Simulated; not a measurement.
Input

```yaml
crystal:
  lattice:
    - [-1.7396673498, 1.7396673498, 1.7396673498]
    - [1.7396673498, -1.7396673498, 1.7396673498]
    - [1.7396673498, 1.7396673498, -1.7396673498]
  atoms:
    - { symbol: Li, position: [0.0, 0.0, 0.0] }
hamiltonian:
  xc: rpbe
  pseudopotentials:
    kind: paw
    paw:
      Li: "pseudopotentials/Li.paw"
basis:
  ecutwfc: 420
  fft_grid_basis: typed
kpoints:
  mp_grid: { grid: [21, 21, 21], shift: [0, 0, 0] }
magnetization:
  spin_polarized: false
scf:
  occupations: { method: fermi_dirac, width: 0.1 }
```

and its output:

```
Engine: dft, x86_64-unknown-linux-gnu
Pseudopotentials: kind: paw
Pseudopotential: Li, paw, valence charge 3, recommended cutoff 420 eV (normal) 
Functional definition: RPBE
  parameter kappa = 0.804
  parameter beta = 0.06672455060314922
  exchange = rpbe_x(kappa = kappa, mu = beta*pi^2/3)
  correlation = pbe_c(beta = beta)
Crystal: 1 atoms, lattice volume = 21.060 Å³
Basis set: ecut = 420 eV, 381 PW (Γ)
Bands: 6, of which v1, the nominal top of the filled ones, is band 2 counted from 1 (1 counted from 0)
Symmetry: 48 space group operations
Space group: Im-3m (ITA 229), of the structure as read, at distance tolerance 2.8e-5 Å
k-points: 286 of 9261
Non-local potential: Li, projectors of the file, l = 0: 3, l = 1: 2, l = 2: 1
PAW form: soft (Blöchl's): semilocal exchange-correlation on the pseudo side does not see the compensation charge
PAW one-centre angular grid: Li, 110 points (default); XC on 64 Gauss nodes
Initial density: superposition of atomic densities (neutral atoms: chi_scale 0, normalization atom), corrected by the library's trained network
Initial wavefunctions: pseudopotential atomic-orbital guess
Functional: x = rpbe, c = pbe(β = 0.06672455060314922)
SCF iter   1: F=—  HF=-205.447523 eV  |F-HF|=—  |Δ(HF+E_count)|=         —  Δρ=1.19e-3  dr2=8.62e-5  ethr=1.77e-3  ⟨swp⟩=4.1  Hψ=13487  notcnv=0
SCF iter   2: F=—  HF=-205.447246 eV  |F-HF|=—  |Δ(HF+E_count)|=   2.77e-4  Δρ=4.89e-4  dr2=1.54e-5  ethr=2.87e-6  ⟨swp⟩=2.0  Hψ=4301  notcnv=0
SCF iter   3: F=—  HF=-205.447199 eV  |F-HF|=—  |Δ(HF+E_count)|=   4.66e-5  Δρ=2.26e-5  dr2=1.21e-7  ethr=5.14e-7  ⟨swp⟩=2.1  Hψ=2137  notcnv=0
iter 4 did not close the SCF: its close was put off for the readings that it lacked (scf_convergence_deferred on its scf_iter line)
SCF iter   4: F=-205.447199 eV  HF=-205.447199 eV  |F-HF|=3.31e-9  |Δ(HF+E_count)|=   4.00e-8  Δρ=4.60e-6  dr2=1.68e-9  ethr=4.05e-9  ⟨swp⟩=2.0  Hψ=2143  notcnv=0
iter 5 did not close the SCF: its close was put off for the readings that it lacked (scf_convergence_deferred on its scf_iter line)
SCF iter   5: F=-205.447199 eV  HF=-205.447199 eV  |F-HF|=6.08e-12  |Δ(HF+E_count)|=   2.60e-9  Δρ=4.30e-7  dr2=1.92e-11  ethr=5.59e-11  ⟨swp⟩=2.5  Hψ=2143  notcnv=0
SCF iter   6: F=-205.447199 eV  HF=-205.447199 eV  |F-HF|=0.00e0  |Δ(HF+E_count)|=  8.04e-12  Δρ=1.81e-8  dr2=3.58e-14  ethr=1.00e-12  ⟨swp⟩=1.0  Hψ=4444  notcnv=0
SCF 1 converged in 6 iterations: F = -205.447199 eV  dr2 = 3.58e-14
SCF converged after 6 iterations
Free energy (F): -205.447199 eV
Harris-Foulkes:  -205.447199 eV  (|F-HF|=0.00e0)
Internal energy: -205.431127 eV  (E = F + TS)
E sigma→0 (E₀):  -205.439163 eV
Entropy (-TS):   -0.016073 eV (-16.073 meV/atom)
Fermi energy:    0.976710 eV
--- Per-component energies (eV) ---
  E_band       = -91.947023
  E_kinetic    = 21.087883
  E_local      = -133.400032  (includes V_loc(G=0)·N_el)
  E_nonlocal   = -33.295559
  E_hartree    = 39.664140
  E_xc         = -10.115010
  E_vxc        = -12.918034  (∫ρ·V_xc dr)
  E_paw        = -21.596238  (= ΣΔE_a)
  E_vpaw       = -12.749574  (= ΣTr[D̂ρ^β])
  E_aug_tail   = 0.000015  (compensation charges beyond the density's cutoff)
  E_ewald      = -67.776326
  E_smearing   = -0.016073  (= −TS)
  E_closure    = 0.000000  (closes the sum)
  Σ components = -205.447199   (vs F -205.447199, Δ=0.00e0)
```

A run of the calculation behind this took 0.63 s on 4 threads (processor not recorded). The program was a development build.
